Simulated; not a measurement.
The elements of this relaxed trial crystal are hidden behind letters.

```
lattice vectors (Å)
   4.5003    0.0000    0.0000
   0.0000    3.1133    3.6275
   0.0000   -3.1133    3.6275
fractional positions
X 0.0000 0.9966 0.9966
Z 0.5000 0.8794 0.5214
Z 0.5000 0.5214 0.8794
Q 0.5000 0.3876 0.3876
```

These are results of an electronic-structure code, DFT PBE, scalar-relativistic, plane waves, PAW, not measurements. Cutoff 420 eV, Γ-centred 10×10×10 mesh (4-atom cell), Gaussian smearing of 0.10 eV, no spin polarisation.

| Property | Result |
| --- | --- |
| Space group | Amm2 (No. 38) |
| Conventional cell | a = 4.500 Å, b = 6.227 Å, c = 7.255 Å |
| Volume per atom | 25.41 Å³ |
| Density | 5.57 g/cm³ |
| Energy over the elements | −0.26 eV/atom |
| Gap on the 10×10×10 mesh of the 4-atom cell | 0 eV (a metal) |

Energies are uncorrected and count from the elements' standard states at the same level.

**Question.** X is an s-block element of period 5, Z is a p-block element of period 3 and Q is a d-block element of period 6. Which elements are they?

**Answer.** X = Sr, Z = Si, Q = Au, so the formula is SrSi2Au. Density times volume gives a mean mass of 5.57 × 25.41/1.6605 = 85.2 u per atom, and this set has 85.2 u. Around Sr lie 8 Si at 3.31–3.35 Å, 2 Au at 3.62 Å and 4 Au at 3.92 Å; Si has 1 Si at 2.23 Å, 2 Au at 2.42–2.53 Å and 4 Sr at 3.31–3.35 Å; Au is surrounded by 4 Si at 2.42–2.53 Å, 2 Sr at 3.62 Å and 4 Sr at 3.92 Å. Other sets within the hints have nearly the same mass, so mass alone doesn't settle it; this one was computed.

Spin–orbit coupling, which can matter for Au, is left out. The cell is a metal run without spin; a magnetic state may lie lower. Symmetry constrained the relaxation, so the result can be a saddle point. Another cell of SrSi2Au relaxed alike, in Pmmm, lies 117 meV/atom lower, so this cell isn't the stable form at this level.

Wall time of the runs with 4 atoms in the input, where recorded: PBE single point, 3.8 s; PBE cell relaxation (3 runs), 76 s to 6 min each. They ran on one thread of Arm Neoverse V1. Launch command: `dft run input.yaml --threads 1 --pin off --max-ram 2560MiB --backend cpu --events-out ev --progress --plain --runs-dir out`. This isn't a like-for-like benchmark. The hosts were shared, so the times are rough. The program was a development build.
